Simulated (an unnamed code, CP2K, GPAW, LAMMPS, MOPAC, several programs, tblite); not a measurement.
# Many methods on one cell: CdHgS2 (ordering on zincblende)

An ordered 8-atom cell of CdHgS2 on the zincblende lattice (I-42d), relaxed with r2SCAN in the unnamed code, was computed with several methods. The symmetry is I-42d (No. 122, tetragonal); conventional cell a = 5.899 Å, c = 11.825 Å, 25.72 Å³ an atom. Around Cd lie 4 S at 2.54 Å; around S lie 2 Cd at 2.54 Å and 2 Hg at 2.57 Å; around Hg lie 4 S at 2.57 Å. No spin polarisation. The prototype was imposed, so other structures may be more stable.

```cif
data_structure
_symmetry_space_group_name_H-M 'I-42d'
_symmetry_Int_Tables_number 122
_cell_length_a 5.8988
_cell_length_b 5.8988
_cell_length_c 11.8247
_cell_angle_alpha 90.000
_cell_angle_beta 90.000
_cell_angle_gamma 90.000
_cell_volume 411.45
loop_
_atom_site_label
_atom_site_type_symbol
_atom_site_symmetry_multiplicity
_atom_site_Wyckoff_symbol
_atom_site_fract_x
_atom_site_fract_y
_atom_site_fract_z
_atom_site_occupancy
Cd1 Cd 4 a 0.00000 0.00000 0.00000 1
S1 S 8 d 0.24644 0.25000 0.12500 1
Hg1 Hg 4 b 0.50000 0.50000 0.00000 1
```

Gaps and times are for a single point on this cell; volume and bulk modulus come from each method's own relaxation or energy curve at fixed shape, which is too stiff where a cell has free coordinates or axes. Times are rough, from shared hosts (Arm Neoverse V1), and each method has its own mesh and cell size. A dagger marks a closed or tiny gap in a crystal that DFT finds insulating: a failure of the method or a wrong SCF state. A double dagger marks a value from a curve with shape and coordinates held. PM6 (MOPAC), PM7 (MOPAC), GFN1-xTB (tblite), GFN2-xTB (tblite) treat a cluster of cells at its zone centre, which samples few k points: where these miss a band edge, the gap comes out too large for that reason alone. Gaps from k meshes are read at a limited set of points (mesh, symmetry points, PBE's band edges), so each method's own least gap may be somewhat smaller. Force fields have no electrons; where one was fitted to this phase, its volume and modulus reflect the fit. xTB and the PM methods were fitted mostly to molecules, and can miss a solid's gap by electronvolts. Minimal bases can be far off for gaps. GLLB-SC's gap includes the derivative discontinuity. d marks a direct gap, i an indirect one (no mark: not told apart), a dash a value that wasn't computed or didn't pass its checks.

```
                          method              kind  gap (eV)  own volume (Å³/atom)  bulk modulus (GPa)  atoms computed  processor time
        CdTeZnSeHgS0.sw (LAMMPS)       force field         –                 24.98                 65‡               8               –
               GFN1-xTB (tblite)     tight binding     0.00†                25.46‡                 48‡              64               –
               GFN2-xTB (tblite)     tight binding     0.00†                     –                   –              64               –
light PBE (260 eV, its own mesh)  light plane-wave    0.30 d                     –                   –               8             6 s
                     PM7 (MOPAC)    semi-empirical      5.88                24.14‡                104‡              64               –
                  PBE/SZV (CP2K)       small basis    0.05 d                25.95‡                 73‡               8               –
                             PBE         semilocal    0.29 d                 26.44                 52‡               8            40 s
                     PM6 (MOPAC)    semi-empirical      2.61                     –                   –              64               –
                 PBE/DZVP (CP2K)       small basis    0.28 d                26.87‡                 51‡               8               –
                          r2SCAN         semilocal    0.64 d                 25.72                 59‡               8            98 s
                  GLLB-SC (GPAW)   model potential      1.09                     –                   –               8               –
```

Against r2SCAN (0.64 eV) and with closed or daggered gaps left aside, the nearest gap at the points sampled is that of light PBE (260 eV, its own mesh) (-0.34 eV) and the farthest that of PM7 (MOPAC) (+5.24 eV). r2SCAN is only a yardstick of convenience: semilocal gaps usually lie below measured ones, which GLLB-SC and hybrids aim to mend.

Volumes against r2SCAN's: CdTeZnSeHgS0.sw (LAMMPS) -2.9 %, PBE +2.8 %.

Spin-orbit coupling is left out; in compounds of Pb, Bi, Tl or Hg it can lower a gap by up to about 1 eV, split its edges or invert the bands.
